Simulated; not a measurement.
**LuSb (antiNiAs): other levels of theory at one geometry**

One table from this session's results is given with a row withheld; the runs are named, their logs left out.

Program: an electronic-structure code. Level of theory: DFT at several levels, plane waves, PAW. These are calculated values, not measurements.

3 further runs of the same task are left out: 1 that didn't finish, 2 set aside as unsound or not needed. Runs told in other sessions of the task aren't counted.

## The starting structure

Symmetry: P6_3/mmc, No. 194, hexagonal system. Conventional cell: a = 4.310 Å, b = 4.310 Å, c = 7.044 Å, α = 90.00°, β = 90.00°, γ = 120.00°. Lu (site symmetry -6m2) has 6 Sb at 3.05 Å in its first shell of neighbours. Sb (site symmetry -3m) is surrounded by 6 Lu at 3.05 Å.

Coordinates:

```
Lu Sb
1.0
     4.31023    0.00000    0.00000
    -2.15512    3.73277    0.00000
     0.00000    0.00000    7.04409
Lu Sb
2 2
Direct
  0.33333 0.66667 0.25000
  0.66667 0.33333 0.75000
  0.00000 0.00000 0.00000
  0.00000 0.00000 0.50000
```

This cell comes from an earlier session at PBE: 28.333 Å³/atom at 0.00 GPa, on a 8×8×6 mesh, no gap.

Levels to run: PBE+SOC; r²SCAN; PBEsol; LDA. Hardware: 2 threads of Intel Xeon 6975P-C (Granite Rapids), shared host.

Set-up of the first run:

Input file input.yaml:

```yaml
crystal:
  lattice:
    - [4.3102314649, 0.0, 0.0]
    - [-2.1551157325, 3.7327699448, 0.0]
    - [0.0, 0.0, 7.0440872334]
  atoms:
    - { symbol: Lu, position: [0.3333333333, 0.6666666667, 0.25] }
    - { symbol: Lu, position: [0.6666666667, 0.3333333333, 0.75] }
    - { symbol: Sb, position: [0.0, 0.0, 0.0] }
    - { symbol: Sb, position: [0.0, 0.0, 0.5] }
basis:
  ecutwfc: 420
  ecutrho_ratio: 4
kpoints:
  mp_grid: { grid: [8, 8, 6] }
hamiltonian:
  xc: pbe
scf:
  occupations: { method: gaussian, width: 0.05 }
output:
  forces: true
  stress: true
  eigenvalues: true
  populations: true
  hubbard: { sites: [{ species: Lu, l: f }] }
  dos: { projected: true, de: 0.02 }
  write_density: true
  write_potential: true
  elf: true
  volumetric_format: npy
magnetization:
  noncollinear: true
  spin_orbit: true
```

On the command line:

```
dft run input.yaml --threads 2 --pin off --max-ram 2662MiB --backend cpu --events-out ev --progress --plain --runs-dir out
```

Among the steps run: PBE+SOC; r²SCAN; PBEsol; LDA.

One of the session's tables, all rows but one given; the rest of the session is left out.

| level | pressure (GPa) |
| --- | --- |
| PBE | 0.0 |
| LDA | -5.0 |
| PBEsol | ? |
| PBE+SOC | -0.2 |
| r²SCAN | -0.7 |

**Question.** Estimate the row for PBEsol.

The run gave: pressure (GPa): -2.9. In the column «pressure (GPa)» it lies between LDA (-5.0) and r²SCAN (-0.7).

The pressure runs from -5.0 GPa (LDA) to 0.0 GPa (PBE); a negative pressure means that level wants a smaller cell, a positive one a larger cell. Total energies of different levels have different zeros and can't be compared.

Wall time of the runs with 4 atoms in the input: LDA single point, 4.5 s; PBEsol single point, 4.9 s; r2SCAN single point, 11 s; PBE single point, 28 s; PBE single point with spin-orbit coupling, 38 s. They ran on 2 threads of Intel Xeon 6975P-C (Granite Rapids). Each time covers all that its run computed. The machines were shared, and the program was a development build.
